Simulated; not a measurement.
A single-point calculation of BAs (honeycomb monolayer) with the program, at the level HSE06. Cell and atoms come from a relaxation with r2SCAN.

```yaml
crystal:
  lattice:
    - [3.3657076161, 0.0, 0.0]
    - [-1.6828538081, 2.9147882972, 0.0]
    - [0.0, 0.0, 24.6]
  atoms:
    - { symbol: B, position: [0.3333333333, 0.6666666667, 0.3333308582] }
    - { symbol: As, position: [0.6666666667, 0.3333333333, 0.3333358084] }
  periodic: [true, true, false]
kpoints:
  mp_grid: { grid: [6, 6, 1] }
  band_path:
    path: [[0.0, 0.0, 0.0], [0.5, 0.0, 0.0], [0.3333333333, 0.3333333333, 0.0]]
    npoints: 1
hamiltonian:
  xc: hse06
scf:
  occupations: { method: fixed }
  n_extra_bands: 4
output:
  forces: true
  stress: true
  eigenvalues: true
```

In the abridged output below, numbers in square brackets stand for lines, or ends of lines, that were taken out.
```
Warning: the atoms were moved onto the symmetric positions of the space group found under crystal.symmetry.tolerance 1.0e-5 (fractional […]
scf.n_extra_bands = 4 over 9 filled bands (N_el = 18.0): the run solves 13 bands
Pseudopotential: B, paw, valence charge 3, recommended cutoff 420 eV (normal)
Pseudopotential: As, paw, valence charge 15, recommended cutoff 420 eV (normal)
Functional definition: HSE06
Crystal: 2 atoms, lattice volume = 241.334 Å³
[1]
Symmetry: 12 space group operations
Space group: P-6m2 (ITA 187)
k-points: 7 of 36 (time reversal used)
Exchange kernel: α = 0.2500, screened, ω = 0.2079 Å⁻¹, Wigner–Seitz truncation, v(0) = 1045.5284 eV·Å³, q-mesh 6×6×1
hybrid outer 1: dexx = +5.441e-3 eV, tail = 4.27e-5 eV
hybrid outer 2: dexx = +6.150e-7 eV, tail = 2.77e-8 eV, Δε = 2.43e-3 eV
hybrid SCF converged: 2 outer / 11 inner (+3 warm-up)
Free energy (F): -5012.597908 eV
[2]
--- 2D stress c σ (N/m, compression-positive) ---
       -0.120842       0.000000       0.000000
        0.000000      -0.120842       0.000000
        0.000000       0.000000       0.000000
  P = ½ c Tr σ = -0.1208 N/m
--- Band table (eV; the first three rows and the last of 7) ---
[3]
```

The rows of the band table are 0: (0, 0, 0) = Γ, 1: (0, 1/6, 0), 2: (0, 1/3, 0), 6: (1/3, 1/3, 0) = K.

**Question.** Give the withheld lines. They hold the Fermi energy and the band table, cutoff and plane waves at Γ.

**Answer.**
```
[1]
Basis set: ecut = 420 eV, 4751 PW (Γ)
[2]
Fermi energy:    -5.189226 eV
[3]
  k-point 0: bands = […, -44.2510, -44.2510, -20.6728, -9.7556, -7.0905, -7.0905, -1.1341, -0.2811, -0.1859, 0.4736]
  k-point 1: bands = […, -44.2524, -44.2514, -20.2414, -9.2530, -9.2501, -7.8479, -0.7181, -0.5870, 0.2942, 0.9561]
  k-point 2: bands = […, -44.2550, -44.2520, -19.0282, -12.6159, -8.9330, -7.8077, -1.6069, -1.1687, 0.7979, 1.7573]
  k-point 6: bands = […, -44.2553, -44.2541, -17.3023, -14.2252, -11.9957, -5.1892, -4.0344, 1.7974, 2.5119, 4.0299]
```
The trailing digits, and the zero of the energies, depend on the potentials and thresholds.

The HSE06 gap is direct at K: 1.15 eV. The mean stress, -0.1 N/m, is small, and the program warns that its thresholds are loose for a hybrid's stress.

Wall time 31 s on 1 × NVIDIA H100 80GB HBM3 with 2 threads of AMD EPYC 7R13 Processor (Zen 3), with other jobs on the host, load about 1.2 per core; peak host memory 2.6 GiB.

Simulation only: spin-unpolarised, and no claim that this is the phase found in nature.

The runs are scalar-relativistic, without spin-orbit coupling.

The meshes of the hybrids are coarse, so their gaps aren't converged to the digits shown.
